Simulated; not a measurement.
## Equation of state of antimony, omega (AlB2-type)

All numbers below come from an electronic-structure code, DFT, PBEsol, plane waves (420 eV) with PAW, scalar-relativistic. The PAW files were generated under PBE, with cores re-solved for the functional.

The cell is scaled uniformly from the relaxed one, with fractional coordinates and shape fixed. Energies are extrapolated to zero smearing, pressures are those at the given smearing. Magnetic state: spin not included.

| V (Å³/atom) | E − E₀ (meV/atom) | P (GPa) |
| --- | --- | --- |
| 23.163 | 96.1 | 11.33 |
| 24.215 | 38.0 | 6.59 |
| 25.268 | 7.9 | 2.82 |
| 26.321 | 0.1 | -0.19 |
| 27.374 | 10.1 | -2.59 |
| 28.427 | 34.3 | -4.51 |
| 29.480 | 69.8 | -6.03 |

**Question.** Fit a third-order Birch-Murnaghan equation.

**Answer.** V₀ = 26.22 Å³/atom, B₀ = 69 GPa, B₀′ = 4.6.

Timing: 7 timed runs behind this (PBEsol equation of state; inputs of 3 atoms) needed 2.5 to 3.6 s of wall time each (median 3 s), on 2 threads of Intel Xeon Platinum 8375C (Ice Lake). The hosts were shared with other jobs. The program was a development build.
